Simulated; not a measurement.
# Trial structures of Zr7B: starts and ends

Theory: DFT PBE, scalar-relativistic, plane waves, PAW. All cells share a 420 eV cutoff and Γ-centred k meshes spaced about 0.3 Å⁻¹ or finer (0.25 for metals, 2π included). No spin polarisation in the final relaxations.

Each guess was relaxed in cell and atoms at zero pressure, within the symmetry of its start. These are static total energies at zero pressure. Coordination counts Zr atoms around B (those within 1.25 times the shortest such distance or 1.15 times the sum of covalent radii).

```tsv
guess	made from	start group	V start (Å³/atom)	end group	V end (Å³/atom)	coordination at the end	gap on mesh (eV)	E over the lowest end (meV/atom)
1	a cell proposed by chemical analogy	P-3m1	20.2	P-3m1	21.7	B 6	0	0
2	random cell	R32	16.0	?	?	?	?	?
3	a cell proposed by chemical analogy	P-6m2	20.2	P-6m2	21.7	B 6	0	103
4	a cell proposed by chemical analogy	R-3	20.2	R-3	21.8	B 6	0	29
```

Guess 2 as it starts:

```cif
data_structure
_symmetry_space_group_name_H-M 'R32:H'
_symmetry_Int_Tables_number 155
_cell_length_a 6.8834
_cell_length_b 6.8834
_cell_length_c 9.3494
_cell_angle_alpha 90.000
_cell_angle_beta 90.000
_cell_angle_gamma 120.000
_cell_volume 383.64
loop_
_atom_site_label
_atom_site_type_symbol
_atom_site_symmetry_multiplicity
_atom_site_Wyckoff_symbol
_atom_site_fract_x
_atom_site_fract_y
_atom_site_fract_z
_atom_site_occupancy
Zr1 Zr 18 f 0.21438 0.78024 0.95550 1
Zr2 Zr 3 a 0.00000 0.00000 0.00000 1
B1 B 3 b 0.33333 0.66667 0.16667 1
```

Problem. Fill in the missing row: what does this guess relax into, and where does it rank?

Solution. It ends in space group R-3m (No. 166), with a = 8.883 Å, c = 7.840 Å, 22.3 Å³/atom and no gap; its coordination is B 6. It lies 115 meV/atom over the lowest end, above guess 3 and so the highest of the set. Counting Zr atoms around B, this end and the lowest (guess 1) both have B 6.

```cif
data_structure
_symmetry_space_group_name_H-M 'R-3m:H'
_symmetry_Int_Tables_number 166
_cell_length_a 8.8830
_cell_length_b 8.8830
_cell_length_c 7.8400
_cell_angle_alpha 90.000
_cell_angle_beta 90.000
_cell_angle_gamma 120.000
_cell_volume 535.75
loop_
_atom_site_label
_atom_site_type_symbol
_atom_site_symmetry_multiplicity
_atom_site_Wyckoff_symbol
_atom_site_fract_x
_atom_site_fract_y
_atom_site_fract_z
_atom_site_occupancy
Zr1 Zr 18 h 0.87359 0.12641 0.34191 1
Zr2 Zr 3 a 0.00000 0.00000 0.00000 1
B1 B 3 b 0.00000 0.00000 0.50000 1
```

Energies over the elements count from the elements' standard structures at the same level, with no fitted energy shifts.

Problem. Is the lowest end bound against the elements?

Solution. Yes: its formation energy is −0.06 eV/atom. It lies below the elements, which doesn't yet make it stable against other compounds or structures.

The k mesh leaves some 4 meV/atom of noise in the energy of each metallic cell. With atoms moved at random, P-3m1 came back. Without a clear test, and held by symmetry: R-3, P-6m2 and R-3m. A lower structure may well exist outside this small set. Some candidate types were left out of the draw beforehand, so a known form may be missing.

Timing: 8 of the runs behind this (PBE cell relaxation; inputs of 8 atoms) took 22 s to 3.1 min of wall time each (median 84 s), on one thread of Intel Xeon at 2.7 GHz. Launch command: `dft run input.yaml --threads 1 --pin off --max-ram 2560MiB --backend cpu --events-out ev --progress --plain --runs-dir out`. The hosts were shared, and the program was a development build.
